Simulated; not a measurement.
# Contact hyperfine fields in Al₂CoO₄

Cell: a Materials Project structure (computed, not necessarily an observed phase), ions relaxed with PBE at fixed cell.

```cif
data_structure
_symmetry_space_group_name_H-M 'P 1'
_symmetry_Int_Tables_number 1
_cell_length_a 5.7137
_cell_length_b 5.7137
_cell_length_c 5.7137
_cell_angle_alpha 60.000
_cell_angle_beta 60.000
_cell_angle_gamma 60.000
_cell_volume 131.90
loop_
_atom_site_label
_atom_site_type_symbol
_atom_site_fract_x
_atom_site_fract_y
_atom_site_fract_z
_atom_site_occupancy
Al1 Al 0.12500 0.62500 0.12500 1
Al2 Al 0.62500 0.12500 0.12500 1
Al3 Al 0.12500 0.12500 0.62500 1
Al4 Al 0.12500 0.12500 0.12500 1
Co5 Co 0.50000 0.50000 0.50000 1
Co6 Co 0.75000 0.75000 0.75000 1
O7 O 0.88901 0.33297 0.88901 1
O8 O 0.36099 0.36099 0.36099 1
O9 O 0.88901 0.88901 0.33297 1
O10 O 0.33297 0.88901 0.88901 1
O11 O 0.91703 0.36099 0.36099 1
O12 O 0.36099 0.36099 0.91703 1
O13 O 0.88901 0.88901 0.88901 1
O14 O 0.36099 0.91703 0.36099 1
```

Atoms are numbered from 1 in the order listed; like atoms form one site, named after its first atom.

Computed with an electronic-structure code: DFT, PBE+U (U = 3.4 eV on Co d), plane waves and PAW, scalar-relativistic, collinear spin, 420 eV cutoff, Γ-centred 7×7×7 k-points, Fermi–Dirac smearing 0.02 eV. Start moments as typed (μB): 0 0 0 0 3 -3 0 0 0 0 0 0 0 0 by atom.

B_c = (2μ₀/3)μB(ρ↑ − ρ↓), with the spin density averaged over the Thomson radius around the nucleus, 7.77 T per e/Å³, positive along the up direction of the run. The valence column is what the valence and semicore waves of the PAW files give as listed; the rest comes from solving these waves and the inner shells again in each spin's potential.

(1) What moments and contact fields does each site carry?

Results:

(1) The cell's net moment is 0.00 μB. One atom of each set is listed; on Co and O some atoms of the set carry the same values with the opposite sign.

```tsv
site	atom	m (μB)	B_c (T)	valence column (T)	rest (T)
Al	1	0.00	0.0	0.0	0.0
Co	5	2.43	-19.2	32.5	-51.8
O	7	-0.05	-3.0	-3.5	0.5
```

On Co the field amounts to -7.9 T per μB of the site's moment: core polarisation sets it against the moment.

At this cell the PBE+U pressure is 8 GPa, so with PBE+U the cell would grow if it were relaxed. The entry's cell may itself be off. The magnetic order is the one that the run reached from its start moments, not necessarily the measured one. Semilocal functionals underestimate core polarisation, so for a given moment the contact field on a magnetic ion comes out too small, by up to a factor of two. Orbital and dipolar fields are left out; they are small for half-filled shells and for d³ or d⁸ ions in regular octahedra, but can rival the contact field on other open-shell ions. The positions come from a relaxation that may have had another order of the moments. The zeros on Al can come from up and down neighbours that cancel in this order.

Hardware: 4 threads of Intel Xeon Platinum 8259CL CPU @ 2.50GHz (Skylake/Cascade Lake) (x86_64; 16 cores open to the job, memory cap 8.0 GiB, no GPU), a shared host with a load of 0.7 a core. Wall time 44 s, CPU time 2.6 min, peak memory 1.6 GiB.
